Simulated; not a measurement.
## Energy ranking of Lu2ZrO4 structures

The calculation used DFT PBE, scalar-relativistic, plane waves, PAW. All cells share a 420 eV cutoff and Γ-centred k meshes spaced at most about 0.3 Å⁻¹ (about 0.25 or finer for metals, 2π included). No spin polarisation.

Energies over the elements count from the elements' standard structures at the same level (O₂ as a molecule), with no fitted energy shifts.

All energies are static (0 K, no zero-point motion). Larger cells and other orderings weren't all tried, so the list isn't exhaustive.

Invented guesses were relaxed alike, and ends that match in structure were merged. ΔE counts from the first row. Coordination counts O atoms around Lu and Zr (those within 1.25 times the shortest such distance or 1.15 times the sum of covalent radii; a plus sign parts nearer from farther groups; a slash parts the counts of unlike sites). The ends were matched against large subsets of the Crystallography Open Database and the Materials Project, so a missing match doesn't prove that a structure is unreported.

| # | reached from | type and space group | atoms | Å³/atom | coordination | ΔE (meV/atom) | gap on mesh (eV) | in databases |
| --- | --- | --- | --- | --- | --- | --- | --- | --- |
| 1 | CrGa2S4 type (P-3m1) | P-3m1 (No. 164) | 7 | 14.6 | Lu 4+1, Zr 6 | 0 | 0.00 | no match |
| 2 | a cell proposed by chemical analogy | Pbam (No. 55) | 14 | 13.5 | Lu 6, Zr 6 | 56 | 0.00 | no match |
| 3 | La2Sn4Ru type (Pm), changed on relaxing | Pmm2 (No. 25) | 7 | 14.3 | Lu 5/4+4, Zr 3+2 | 114 | 0.00 | no match |
| 4 | Li2VF4 type (I4/mmm) | I4/mmm (No. 139) | 7 | 13.4 | Lu 6, Zr 6 | 127 | 0.00 | no match |

The lowest: Space group P-3m1 (No. 164), trigonal, a = 3.655 Å, c = 8.818 Å. Lu has 4 O at 2.17 Å, 1 O at 2.42 Å, 3 Zr at 3.62 Å and 9 Lu at 3.62–3.66 Å; around Zr lie 6 O at 2.25 Å and 6 Lu at 3.62 Å; around O on its first site lie 1 Lu at 2.17 Å, 3 Zr at 2.25 Å and 3 O at 2.61 Å; O on its second site has 3 Lu at 2.17 Å, 1 Lu at 2.42 Å and 3 O at 2.84 Å. Its energy over the elements is −3.07 eV/atom. Whether it is stable depends on the other phases of the system, which aren't compared here. An observed structure of this formula, if there is one, may be missing.

```cif
data_structure
_symmetry_space_group_name_H-M 'P 1'
_symmetry_Int_Tables_number 1
_cell_length_a 3.6550
_cell_length_b 3.6550
_cell_length_c 8.8182
_cell_angle_alpha 90.000
_cell_angle_beta 90.000
_cell_angle_gamma 120.000
_cell_volume 102.02
loop_
_atom_site_label
_atom_site_type_symbol
_atom_site_fract_x
_atom_site_fract_y
_atom_site_fract_z
_atom_site_occupancy
Lu1 Lu 0.66667 0.33333 0.66669 1
Lu2 Lu 0.33333 0.66667 0.33331 1
Zr1 Zr 0.00000 0.00000 0.00000 1
O1 O 0.66667 0.33333 0.91259 1
O2 O 0.33333 0.66667 0.08741 1
O3 O 0.66667 0.33333 0.39250 1
O4 O 0.33333 0.66667 0.60750 1
```

The second: Space group Pbam (No. 55), orthorhombic, a = 5.844 Å, b = 9.784 Å, c = 3.301 Å. Lu has 6 O at 2.23–2.39 Å, 5 Lu at 3.24–3.49 Å, 1 O at 3.35 Å, 6 Zr at 3.56–3.84 Å, 1 O at 3.82 Å and 4 O at 3.98–4.03 Å; around Zr lie 6 O at 2.12–2.20 Å, 2 Zr at 3.30 Å, 2 O at 3.50 Å and 12 Lu at 3.56–3.84 Å; O on its first site is surrounded by 1 Zr at 2.20 Å, 4 Lu at 2.39 Å and 4 O at 2.75–2.76 Å; O on its second site is surrounded by 2 Zr at 2.12 Å, 2 Lu at 2.23–2.32 Å and 5 O at 2.67–2.76 Å. Counting O atoms around Lu and Zr, the first has Lu 4+1, Zr 6 and the second has Lu 6, Zr 6. Cells relaxed within their symmetry can be saddle points.

```
Lu Zr O
1.0
     5.84424    0.00000    0.00000
     0.00000    9.78420    0.00000
     0.00000    0.00000    3.30106
Lu Zr O
4 2 8
Direct
  0.48661 0.82188 0.50000
  0.51340 0.17812 0.50000
  0.01340 0.32188 0.50000
  0.98660 0.67812 0.50000
  0.50000 0.50000 0.00000
  0.00000 0.00000 0.00000
  0.69111 0.69402 0.00000
  0.30889 0.30598 0.00000
  0.34532 0.60060 0.50000
  0.65468 0.39940 0.50000
  0.19111 0.80598 0.00000
  0.80889 0.19402 0.00000
  0.84532 0.89940 0.50000
  0.15468 0.10060 0.50000
```

Some types were kept out of the candidates beforehand, so the set may lack a known form.
